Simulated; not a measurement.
## 4-layer 2H-MoSSe (2H stacking) in a perpendicular field

Wanted: the out-of-plane response of the 4-layer 2H-MoSSe (2H stacking). A positive field points along +c.

Program: an electronic-structure code. Level of theory: plane-wave DFT, PBE-D3(BJ), built-in PAW (set soft_1); PAW set soft_1. Results are calculated unless marked as measured.

## Step 1: The structure

The cell holds 12 atoms: 4 Se, 4 Mo and 4 S. Its edges and angles: a = 3.250 Å, b = 3.250 Å, c = 76.422 Å, α = 90.0°, β = 90.0°, γ = 120.0°. Regions: layer 1: 2H-MoSSe, 3 atoms (1 Se, 1 Mo and 1 S); layer 2: 2H-MoSSe, 3 atoms (1 Se, 1 Mo and 1 S); layer 3: 2H-MoSSe, 3 atoms (1 Se, 1 Mo and 1 S); layer 4: 2H-MoSSe, 3 atoms (1 Se, 1 Mo and 1 S). Vacuum lies along c.

## Step 2: Relaxation

The starting cell is a guess, so the in-plane lattice and the atoms are relaxed first, with the slab cut off from its images along the normal.

input.yaml

```yaml
crystal:
  lattice:
    - [3.25, 0.0, 0.0]
    - [-1.625, 2.8145825623, 0.0]
    - [0.0, 0.0, 76.4222855131]
  atoms:
    - { symbol: Se, position: [0.3333333333, 0.6666666667, 0.3513373072] }
    - { symbol: Mo, position: [0.0, 0.0, 0.375000895] }
    - { symbol: S, position: [0.3333333333, 0.6666666667, 0.3957362852] }
    - { symbol: Se, position: [0.0, 0.0, 0.4356461097] }
    - { symbol: Mo, position: [0.3333333333, 0.6666666667, 0.4593096975] }
    - { symbol: S, position: [0.0, 0.0, 0.4800450878] }
    - { symbol: Se, position: [0.3333333333, 0.6666666667, 0.5199549122] }
    - { symbol: Mo, position: [0.0, 0.0, 0.5436185001] }
    - { symbol: S, position: [0.3333333333, 0.6666666667, 0.5643538903] }
    - { symbol: Se, position: [0.0, 0.0, 0.6042637148] }
    - { symbol: Mo, position: [0.3333333333, 0.6666666667, 0.6279273026] }
    - { symbol: S, position: [0.0, 0.0, 0.6486626928] }
  periodic: [true, true, false]
kpoints:
  mp_grid: { grid: [12, 12, 1] }
hamiltonian:
  xc: pbe
  dispersion: d3bj
  pseudopotentials: { kind: paw, paw: { folder: soft_1 } }
scf:
  occupations: { method: fermi_dirac, width: 0.05 }
  convergence: { dr2_threshold: 1.0e-09 }
relax:
  f_tol: 0.004
  max_steps: 90
  cell: {}
output:
  write_potential: true
  write_density: true
  volumetric_format: npy
```

The run is started by

```sh
> dft run input.yaml --threads 4 --pin off --max-ram 8192MiB --backend cpu --events-out ev --progress --plain --runs-dir out
```

Numbers of over 12 decimals in the logs are rounded to 6 here.

What it wrote:

```text
Warning: relax.cell: scf.convergence.dr2_threshold = 1e-9 eV is looser than the 1.12071190873e-10 eV advised for a relaxation that steers and ends on the stress (1e-10 eV for each atom of the cell: 12, times the square of relax.cell.stress_2d_tol = 0.05 N/m over 32.7 Å (the atoms' height at the walk's start and 5 Å past either face), 1.528e-2 GPa, over a crystal's default 0.05). What an SCF threshold leaves in a stress goes as its square root, and in the free energy as the threshold itself, and one threshold admits the most on a small cell: [figures from the program's tests cut] Set scf.convergence.dr2_threshold to 1.12071190873e-10 eV or tighter. [rest of the remark cut]
Engine: dft, x86_64-unknown-linux-gnu
Pseudopotentials: kind: paw
Pseudopotential: Se, paw, valence charge 16, recommended cutoff 420 eV (normal), soft_1/Se.paw
Pseudopotential: Mo, paw, valence charge 14, recommended cutoff 420 eV (normal), soft_1/Mo.paw
Pseudopotential: S, paw, valence charge 6, recommended cutoff 420 eV (normal), soft_1/S.paw
Functional definition: PBE
  parameter kappa = 0.804
  parameter beta = 0.066725
  exchange = pbe_x(kappa = kappa, mu = beta*pi^2/3)
  correlation = pbe_c(beta = beta)
Crystal: 12 atoms, lattice volume = 699.065 Å³
Basis set: ecut = 420 eV, 13923 PW (Γ), exchange–correlation on 48×48×1024 points (8 copies of the dense FFT grid, shifted against one another)
Bands: 87, of which v1, the nominal top of the filled ones, is band 72 counted from 1 (71 counted from 0)
Symmetry: 6 space group operations
Space group: P3m1 (ITA 156), of the structure as read, at distance tolerance 8.9e-5 Å
k-points: 19 of 144 (time reversal used)
Non-local potential: Se, projectors of the file, l = 0: 2, l = 1: 2, l = 2: 3, l = 3: 1
Non-local potential: Mo, projectors of the file, l = 0: 3, l = 1: 2, l = 2: 2, l = 3: 1
Non-local potential: S, projectors of the file, l = 0: 2, l = 1: 2, l = 2: 1
PAW form: soft (Blöchl's): semilocal exchange-correlation on the pseudo side does not see the compensation charge
PAW one-centre angular grid: Se, 590 points (default); XC on 64 Gauss nodes
PAW one-centre angular grid: Mo, 590 points (default); XC on 64 Gauss nodes
PAW one-centre angular grid: S, 110 points (default); XC on 64 Gauss nodes
Initial density: superposition of atomic densities (neutral atoms: chi_scale 0, normalization atom)
Initial wavefunctions: pseudopotential atomic-orbital guess
Functional: x = pbe(κ = 0.804, μ = 0.219515), c = pbe(β = 0.066725)
SCF iter   1: F=—  HF=-45327.845236 eV  |F-HF|=—  |Δ(HF+E_count)|=         —  Δρ=4.70e-2  dr2=2.61e1  ethr=3.10e-3  ⟨swp⟩=15.8  Hψ=10444  notcnv=0
preconditioner: auto → Resta (q_TF=auto, 2.097 Å⁻¹)  ε∞=3.1  [insulator: Δε(μ)=0.868 eV  Ē_g=8.277 eV  σ=0.050 eV  W_gap=1.00  n_scr=50 (ndim 8)  ℏωp=11.9 eV  f_vac=0.655  D(μ)=0.00/eV (n_scr^D=0)  ε∞_Penn≈3.1  vacuum switching on, ρ_ref=5.0e-3 e/Å³]
SCF iter   2: F=—  HF=-45328.129102 eV  |F-HF|=—  |Δ(HF+E_count)|=   2.84e-1  Δρ=5.37e-2  dr2=1.57e3  ethr=3.10e-3  ⟨swp⟩=4.9  Hψ=4729  notcnv=0  defer=102  recentre
preconditioner: auto → LDOS  [metal: Δε(μ)=0.061 eV  Ē_g=7.222 eV  σ=0.050 eV  W_gap=0.28  n_scr=50 (ndim 8)  ℏωp=11.9 eV  f_vac=0.656  D(μ)=6.54/eV (n_scr^D=30)  β→1.0]
SCF iter   3: F=—  HF=-45324.334298 eV  |F-HF|=—  |Δ(HF+E_count)|=    3.79e0  Δρ=2.84e-2  dr2=1.04e1  ethr=3.10e-3  ⟨swp⟩=4.9  Hψ=4130  notcnv=0  defer=71
SCF iter   4: F=—  HF=-45323.244953 eV  |F-HF|=—  |Δ(HF+E_count)|=    1.09e0  Δρ=1.72e-2  dr2=5.86e0  ethr=3.10e-3  ⟨swp⟩=4.0  Hψ=3068  notcnv=0  defer=73
SCF iter   5: F=—  HF=-45322.628394 eV  |F-HF|=—  |Δ(HF+E_count)|=   6.17e-1  Δρ=8.35e-3  dr2=1.85e0  ethr=3.10e-3  ⟨swp⟩=3.7  Hψ=3336  notcnv=0  defer=81
SCF iter   6: F=—  HF=-45322.556028 eV  |F-HF|=—  |Δ(HF+E_count)|=   7.24e-2  Δρ=4.88e-3  dr2=9.66e-1  ethr=1.29e-3  ⟨swp⟩=3.4  Hψ=3087  notcnv=0  defer=78
SCF iter   7: F=—  HF=-45322.535664 eV  |F-HF|=—  |Δ(HF+E_count)|=   2.04e-2  Δρ=2.97e-3  dr2=6.18e-1  ethr=6.71e-4  ⟨swp⟩=3.4  Hψ=2486  notcnv=0  defer=77
SCF iter   8: F=—  HF=-45322.526714 eV  |F-HF|=—  |Δ(HF+E_count)|=   8.95e-3  Δρ=1.35e-3  dr2=5.58e-1  ethr=4.29e-4  ⟨swp⟩=2.6  Hψ=2421  notcnv=0  defer=88
SCF iter   9: F=—  HF=-45322.519870 eV  |F-HF|=—  |Δ(HF+E_count)|=   6.84e-3  Δρ=9.39e-4  dr2=4.92e-1  ethr=3.87e-4  ⟨swp⟩=2.1  Hψ=1858  notcnv=0  defer=88
SCF iter  10: F=—  HF=-45322.502201 eV  |F-HF|=—  |Δ(HF+E_count)|=   1.77e-2  Δρ=8.99e-4  dr2=3.21e-1  ethr=3.41e-4  ⟨swp⟩=3.6  Hψ=3102  notcnv=0  defer=75
SCF iter  11: F=—  HF=-45322.479354 eV  |F-HF|=—  |Δ(HF+E_count)|=   2.28e-2  Δρ=1.50e-3  dr2=1.97e-1  ethr=2.23e-4  ⟨swp⟩=5.8  Hψ=3467  notcnv=0  defer=68
SCF iter  12: F=—  HF=-45322.466923 eV  |F-HF|=—  |Δ(HF+E_count)|=   1.24e-2  Δρ=9.87e-4  dr2=1.86e-2  ethr=1.37e-4  ⟨swp⟩=5.6  Hψ=2641  notcnv=0  defer=65
SCF iter  13: F=—  HF=-45322.466163 eV  |F-HF|=—  |Δ(HF+E_count)|=   7.60e-4  Δρ=4.92e-4  dr2=3.76e-2  ethr=1.29e-5  ⟨swp⟩=3.5  Hψ=2624  notcnv=0  defer=64
SCF iter  14: F=—  HF=-45322.482686 eV  |F-HF|=—  |Δ(HF+E_count)|=   1.65e-2  Δρ=1.88e-3  dr2=3.59e0  ethr=1.29e-5  ⟨swp⟩=3.8  Hψ=2598  notcnv=0  defer=63  recentre
SCF iter  15: F=—  HF=-45322.471843 eV  |F-HF|=—  |Δ(HF+E_count)|=   1.08e-2  Δρ=3.58e-4  dr2=1.09e-1  ethr=1.29e-5  ⟨swp⟩=3.3  Hψ=2764  notcnv=0  defer=66
SCF iter  16: F=—  HF=-45322.464798 eV  |F-HF|=—  |Δ(HF+E_count)|=   7.04e-3  Δρ=1.68e-4  dr2=4.42e-3  ethr=1.29e-5  ⟨swp⟩=3.2  Hψ=2189  notcnv=0  defer=65
SCF iter  17: F=—  HF=-45322.465203 eV  |F-HF|=—  |Δ(HF+E_count)|=   4.05e-4  Δρ=2.03e-4  dr2=3.16e-2  ethr=3.07e-6  ⟨swp⟩=2.8  Hψ=2432  notcnv=0  defer=49  recentre
SCF iter  18: F=—  HF=-45322.464898 eV  |F-HF|=—  |Δ(HF+E_count)|=   3.04e-4  Δρ=1.02e-4  dr2=6.53e-3  ethr=3.07e-6  ⟨swp⟩=1.5  Hψ=1624  notcnv=0  defer=49
SCF iter  19: F=—  HF=-45322.464761 eV  |F-HF|=—  |Δ(HF+E_count)|=   1.38e-4  Δρ=2.83e-5  dr2=6.52e-6  ethr=3.07e-6  ⟨swp⟩=1.1  Hψ=1625  notcnv=0  defer=49
SCF iter  20: F=—  HF=-45322.464776 eV  |F-HF|=—  |Δ(HF+E_count)|=   1.51e-5  Δρ=2.69e-5  dr2=1.34e-4  ethr=4.53e-9  ⟨swp⟩=3.3  Hψ=3488  notcnv=0  defer=49
SCF iter  21: F=—  HF=-45322.464773 eV  |F-HF|=—  |Δ(HF+E_count)|=   2.53e-6  Δρ=1.63e-5  dr2=1.55e-5  ethr=4.53e-9  ⟨swp⟩=2.9  Hψ=2785  notcnv=0  defer=49
SCF iter  22: F=—  HF=-45322.464773 eV  |F-HF|=—  |Δ(HF+E_count)|=   1.27e-8  Δρ=8.45e-6  dr2=6.21e-6  ethr=4.53e-9  ⟨swp⟩=2.5  Hψ=2135  notcnv=0  defer=49
SCF iter  23: F=—  HF=-45322.464774 eV  |F-HF|=—  |Δ(HF+E_count)|=   5.39e-7  Δρ=6.95e-6  dr2=3.40e-5  ethr=4.31e-9  ⟨swp⟩=2.2  Hψ=1938  notcnv=0  defer=49  recentre
[...]
relax step   9: F+E_penalty+E_count = -45323.03662642 eV  Δ(F+E_penalty+E_count) = -1.545e-4 eV  max|allowed force component| = 4.804e-3 eV/Å  Δτ_max = 0.0221 Å  P = -0.001 N/m  Ω = 683.418 Å³  energy of the carried Pulay correction = +7.401e-4 eV  fix = [c, alpha, beta]  reactions: c -0.000 N/m  (14 SCF iters, accepted)
relax step  10: F+E_penalty+E_count = -45323.03664155 eV  Δ(F+E_penalty+E_count) = -1.513e-5 eV  max|allowed force component| = 2.550e-3 eV/Å  Δτ_max = 0.0064 Å  P = -0.015 N/m  Ω = 683.439 Å³  energy of the carried Pulay correction = +7.391e-4 eV  fix = [c, alpha, beta]  reactions: c -0.000 N/m  (11 SCF iters, accepted)
relax step  11: F+E_penalty+E_count = -45323.03664844 eV  Δ(F+E_penalty+E_count) = -6.888e-6 eV  max|allowed force component| = 2.509e-3 eV/Å  Δτ_max = 0.0046 Å  P = +0.009 N/m  Ω = 683.373 Å³  energy of the carried Pulay correction = +7.422e-4 eV  fix = [c, alpha, beta]  reactions: c +0.000 N/m  (11 SCF iters, accepted)
Initial wavefunctions: pseudopotential atomic-orbital guess (no wavefunctions were taken with the density)
iter 1 solved again at ethr=3.82e-7 eV; its pass at ethr=3.10e-3 eV (dr2=5.50e-4 eV) is discarded
SCF iter   1: F=—  HF=-45323.035800 eV  |F-HF|=—  |Δ(HF+E_count)|=         —  Δρ=1.84e-5  dr2=4.77e-7  ethr=3.82e-7  ⟨swp⟩=6.5  Hψ=17332  notcnv=0
eigensolver tolerance schedule: the retry pair's looser diagonalisation over-reported the residual by 1152.80 of it (diagonalisation noise at 0.17 of the residual, at the tolerance the schedule requests for it); recorded, not acted on — ethr = c·dr2/N_el stays at c = 1.0e-1
SCF iter   2: F=—  HF=-45323.035795 eV  |F-HF|=—  |Δ(HF+E_count)|=   5.66e-6  Δρ=6.11e-6  dr2=8.28e-7  ethr=3.31e-10  ⟨swp⟩=5.3  Hψ=5414  notcnv=0
SCF iter   3: F=—  HF=-45323.035795 eV  |F-HF|=—  |Δ(HF+E_count)|=   1.51e-7  Δρ=9.40e-6  dr2=3.14e-6  ethr=3.31e-10  ⟨swp⟩=4.3  Hψ=3952  notcnv=0  recentre
SCF iter   4: F=—  HF=-45323.035794 eV  |F-HF|=—  |Δ(HF+E_count)|=   2.84e-7  Δρ=4.07e-6  dr2=6.91e-7  ethr=3.31e-10  ⟨swp⟩=3.5  Hψ=3129  notcnv=0
SCF iter   5: F=—  HF=-45323.035794 eV  |F-HF|=—  |Δ(HF+E_count)|=   5.71e-8  Δρ=1.57e-6  dr2=1.29e-7  ethr=3.31e-10  ⟨swp⟩=2.0  Hψ=2017  notcnv=0
SCF iter   6: F=—  HF=-45323.035794 eV  |F-HF|=—  |Δ(HF+E_count)|=   9.27e-9  Δρ=5.04e-7  dr2=4.14e-9  ethr=8.98e-11  ⟨swp⟩=2.5  Hψ=2070  notcnv=0
SCF iter   7: F=-45323.035794 eV  HF=-45323.035794 eV  |F-HF|=1.64e-9  |Δ(HF+E_count)|=   1.53e-9  Δρ=2.72e-7  dr2=9.34e-10  ethr=1.00e-12  ⟨swp⟩=14.9  Hψ=15921  notcnv=0
SCF 12 converged in 7 iterations: F = -45323.035794 eV  dr2 = 9.34e-10
relax step  12: F+E_penalty+E_count = -45323.03579441 eV  Δ(F+E_penalty+E_count) = +8.540e-4 eV  max|allowed force component| = 2.372e-3 eV/Å  Δτ_max = 0.0000 Å  P = +0.018 N/m  Ω = 683.373 Å³  fix = [c, alpha, beta]  reactions: c +0.000 N/m  stress off target by 1.81e-2 N/m on what of the cell is left free  SCF on the basis re-selected at this cell (its energy is not comparable with the rows above)  (7 SCF iters)
basis re-selected at this cell: Δ(F+E_penalty+E_count) = +8.540e-4 eV, ΔP = +0.009 N/m vs the last step (what re-selecting the basis moved, of the pressure what is left beyond the Pulay correction that the steps carried, after the strain that the cell walked since its last selection, with what the two solves' SCF thresholds leave and, on support functions, any second-order correction that the steps lacked; it is no m [...]
WARN: The output density's exchange-correlation potential varies sharply where the density is thin. Do not read a vacuum level from v_tot or v_xc, or from such a field of the output density. On a cell that repeats whose density bears no net charge and no dipole along the vacuum's axis use v_es (v_loc + v_h of the components); under efield.dipole_correction with no amplitude use v_es + v_field, which holds any externa [...]
SCF converged after 7 iterations
Free energy (F): -45323.035794 eV
Harris-Foulkes:  -45323.035794 eV  (|F-HF|=1.64e-9)
Internal energy: -45323.031074 eV  (E = F + TS)
E sigma→0 (E₀):  -45323.033434 eV
Entropy (-TS):   -0.004720 eV (-0.393 meV/atom)
Fermi energy:    -4.752033 eV
--- Per-component energies (eV) ---
  E_band       = -4391.251316
  E_kinetic    = 2560.533184
  E_local      = -2318324.950994  (includes V_loc(G=0)·N_el)
  E_nonlocal   = -686.267480
  E_hartree    = 1157531.975264
  E_xc         = -1404.766696
  E_vxc        = -1576.579592  (∫ρ·V_xc dr)
  E_paw        = -23800.766544  (= ΣΔE_a)
  E_vpaw       = -1427.936679  (= ΣTr[D̂ρ^β])
  E_aug_tail   = -0.001273  (compensation charges beyond the density's cutoff)
  E_ewald      = 1138806.330980
  E_disp       = -5.117516  (pairwise vdW)
  E_smearing   = -0.004720  (= −TS)
  E_closure    = -0.000000  (closes the sum)
  Σ components = -45323.035794   (vs F -45323.035794, Δ=0.00e0)
--- Forces (eV/Å), atoms counted from 1 ---
  atom   1  Se     0.00000000    -0.00000000     0.00066026
  atom   2  Mo    -0.00000000     0.00000000    -0.00009106
  atom   3  S      0.00000000    -0.00000000    -0.00228738
  atom   4  Se     0.00000000     0.00000000     0.00237133
  atom   5  Mo     0.00000000     0.00000000     0.00069758
  atom   6  S      0.00000000     0.00000000    -0.00107852
  atom   7  Se     0.00000000    -0.00000000    -0.00000797
  atom   8  Mo     0.00000000     0.00000000     0.00031053
  atom   9  S      0.00000000    -0.00000000     0.00023952
  atom  10  Se     0.00000000     0.00000000    -0.00079233
  atom  11  Mo     0.00000000    -0.00000000     0.00030779
  atom  12  S      0.00000000     0.00000000    -0.00033527
  max |Σ_I F_I| component: 5.54e-6 eV/Å
--- 2D stress c σ (N/m, compression-positive) ---
        0.018097      -0.000000      -0.000000
       -0.000000       0.018097      -0.000000
       -0.000000      -0.000000       0.000000
  P = ½ c Tr σ = 0.0181 N/m
--- Band table (eV; the first three rows and the last of 19) ---
  k-point 0: bands = [... 68 lower, -5.8716, -5.4919, -5.1973, -4.7349, -3.4316, -3.4316, -3.0690, -3.0690, ... 11 higher]
  k-point 1: bands = [... 68 lower, -5.9015, -5.5135, -5.2701, -4.8764, -3.5805, -3.4368, -3.3666, -3.1286, ... 11 higher]
  k-point 2: bands = [... 68 lower, -6.2037, -5.8917, -5.5476, -5.2387, -4.1248, -3.7310, -3.6061, -3.3863, ... 11 higher]
  k-point 18: bands = [... 68 lower, -6.3017, -5.8761, -5.4703, -4.9649, -4.6048, -4.1725, -3.7696, -3.6833, ... 11 higher]
  the weakly bound empty levels are not read free of the cell's end (no_gap_told)
--- Relaxed structure (11 steps of the walk, 9 accepted, 1 SCFs on fresh bases) ---
  F+E_penalty+E_count = -45323.03579441 eV   max|allowed force component| = 2.372e-3 eV/Å   (the final SCF, on the basis selected at the relaxed cell)
  cell:  # Å, volume = 683.3734 Å³
    - [3.213318, -2.7150108734523027e-18, 0]
    - [-1.606659, 2.782815, 0]
    - [0, 0, 76.4222855131]
  atoms:
    - { symbol: Se, position: [0.333333, 0.666667, 0.357116] }
    - { symbol: Mo, position: [-7.84002419453806e-18, -2.775557561562892e-17, 0.379506] }
    - { symbol: S, position: [0.333333, 0.666667, 0.399559] }
    - { symbol: Se, position: [-4.678531089123085e-18, -2.77555756156289e-17, 0.438334] }
    - { symbol: Mo, position: [0.333333, 0.666667, 0.460699] }
    - { symbol: S, position: [-1.1999666301401153e-18, -2.7755575615628907e-17, 0.480735] }
    - { symbol: Se, position: [0.333333, 0.666667, 0.519513] }
    - { symbol: Mo, position: [3.030857875183824e-18, -2.7755575615628926e-17, 0.541877] }
    - { symbol: S, position: [0.333333, 0.666667, 0.561902] }
    - { symbol: Se, position: [6.358349828086872e-18, -2.7755575615628907e-17, 0.600610] }
    - { symbol: Mo, position: [0.333333, 0.666667, 0.622969] }
    - { symbol: S, position: [9.792591519937476e-18, -2.775557561562891e-17, 0.643036] }
```

Run time: 7.4 min. Hardware: 4 threads of Intel Xeon Platinum 8488C (Sapphire Rapids), shared host; peak memory 2.1 GiB; 29 min of CPU time.

Step by step:

| step | energy less that of the first step (eV) | largest force component (eV/Å) | volume (Å³) |
| --- | --- | --- | --- |
| 1 | 0.0000 | 1.5225 | 699.06 |
| 2 | 0.0601 | 2.3536 | 685.23 |
| 3 | -0.5219 | 0.3175 | 680.97 |
| 4 | -0.5479 | 0.0964 | 685.10 |
| 5 | -0.5660 | 0.0287 | 681.88 |
| 6 | -0.5410 | 0.2151 | 682.09 |
| 7 | -0.5706 | 0.0117 | 683.04 |
| 8 | -0.5717 | 0.0069 | 683.44 |
| 9 | -0.5719 | 0.0048 | 683.42 |
| 10 | -0.5719 | 0.0026 | 683.44 |
| 11 | -0.5719 | 0.0025 | 683.37 |
| 12* | -0.5710 | 0.0024 | 683.37 |

Relaxation steps marked * repeat the geometry before them on a plane-wave basis chosen anew for their cell, so energy and pressure can jump there. Relaxation steps 2, 6 were tried and not accepted.

The run keeps the 6 symmetry operations that it works with, so distortions that break them were not tested.

| cell as run | before | after | change |
| --- | --- | --- | --- |
| a (Å) | 3.250 | 3.213 | -1.1 % |
| b (Å) | 3.250 | 3.213 | -1.1 % |

The atoms that moved most (Å, along periodic axes as changes of fractional coordinates times the final cell, across vacuum about the mean position):

| atom | dx | dy | dz | length |
| --- | --- | --- | --- | --- |
| Se1 | 0.000 | 0.000 | 0.442 | 0.442 |
| S12 | 0.000 | 0.000 | -0.430 | 0.430 |
| Mo11 | 0.000 | 0.000 | -0.379 | 0.379 |
| Mo2 | 0.000 | 0.000 | 0.344 | 0.344 |
| S3 | 0.000 | 0.000 | 0.292 | 0.292 |
| Se10 | 0.000 | 0.000 | -0.279 | 0.279 |
| Se4 | 0.000 | 0.000 | 0.205 | 0.205 |
| S9 | 0.000 | 0.000 | -0.187 | 0.187 |

This step gave:

```
energy at zero smearing : -45323.0334 eV
```

The lattice constant a goes from 3.250 to 3.213 Å.

[end of part 1 of 2]

[Logs are printed without paths, hosts, clocks, repeated set-up lines and the standing remarks that a program may print on its own settings, such as how far it seeks lower states.]

[Hosts, paths, dates, database ids (printed as entryN), source tags and the programs' standing remarks are cut or masked in the printed files.]

[Maps of the electrostatic potential energy from the program leave out the sawtooth potential of an applied field or a dipole correction, so their vacuum need not be flat; planar profiles and work functions include it.]
